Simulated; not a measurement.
Method: DFT PBE, scalar-relativistic, plane waves, PAW. All cells share a 420 eV cutoff and Γ-centred k meshes spaced at most about 0.3 Å⁻¹ (about 0.25 or finer for metals, 2π included). Spin is collinear in cells that carry moments; the others ran without spin or lost their moments.

All energies are static (0 K, no zero-point motion).

Problem. Which of these relaxed structures of Te3MoPt is the lowest in energy?
A.
(no moments)
```xyz
5
Lattice="3.1883 1.8407 3.8844 -3.1883 1.8407 3.8844 0.0000 -3.6815 3.8844" Properties=species:S:1:pos:R:3 pbc="T T T"
Te    0.0000    1.8407    3.8844
Te   -1.5941   -0.9204    3.8844
Te    1.5941   -0.9204    3.8844
Mo    0.0000    0.0000    5.8266
Pt    0.0000    0.0000    0.0000
```

B.
(parallel moments up to 3.9 μB, with smaller opposite ones on Te)
```xyz
5
Lattice="5.2999 0.0000 0.0000 0.0000 5.2999 0.0000 0.0000 0.0000 5.2999" Properties=species:S:1:pos:R:3 pbc="T T T"
Pt    2.6499    2.6499    2.6499
Mo    0.0000    0.0000    0.0000
Te    2.6499    0.0000    2.6499
Te    0.0000    2.6499    2.6499
Te    2.6499    2.6499    0.0000
```

Solution. A. The other, B, lies 181 meV/atom higher. Forms: A R-3m; B antiperovskite type, Pm-3m. Counting Te atoms around Mo and Pt (those within 1.25 times the shortest such distance or 1.15 times the sum of covalent radii; the shortest distance is added where it is long for a bond): A has Mo 6, Pt 6; B has Mo 12 from 3.7 Å, Pt 6. Both come from invented guesses. The lowest form computed isn't among them: it has space group P4mm (No. 99), 28.3 Å³/atom and lies 0.40 eV/atom below the best shown. Even the lowest of the cells shown lies +0.79 eV/atom against the elements.

These runs have no spin–orbit coupling, which can matter for Pt and Te. The magnetic state reached may not be the lowest. Cells relaxed within their symmetry can be saddle points. Some structure types and database cells were kept out of the candidates from the start, so a known form may be missing.
